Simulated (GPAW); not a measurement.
ErS:

```
Er S
1.0
     0.00000    2.72100    2.72100
     2.72100    0.00000    2.72100
     2.72100    2.72100    0.00000
Er S
1 1
Cartesian
  2.7210 2.7210 2.7210
  0.0000 0.0000 0.0000
```

The cell comes from a database or a generator and needn't be the stable form of this composition.

Base run:

```yaml
Program: GPAW 26.7.0
Functional: LDA
Potentials_or_basis: the program's PAW data sets (release 1.2.1) made for this functional
Cutoff: 800 eV
Basis: pw
k_mesh: 6 × 6 × 6
Occupations: gaussian, width 0.05 eV
Spin: collinear spin, ferromagnetic start
Starting_moments: "[3.0, 0.0] μB"
Hubbard_terms: Er f U = 6 eV
```

Its results: pressure -2.2 GPa; site moments Er +2.71; S -0.01 μB.

**Question.** The run is repeated on the same cell with these changes: moments at the start from [3.0, 0.0] to [1.0, 0.0]; fixed moment from none to 1 μB. What comes out?

**Answer.** Pressure 3.5 GPa; site moments Er +1.11; S -0.02 μB.

Caveats: one-centre terms of the f shell are cut off; the magnetic or orbital state may not be the lowest; the total moment is fixed, so each spin has its own Fermi level (some runs).

Time and hardware: of two timed runs behind this (LDA+U single point; inputs of 2 atoms), the shorter took 36 s of wall time and the longer 43 s, on one thread of Intel Xeon 6975P-C (Granite Rapids). The hosts were shared with other jobs, which can slow a run.
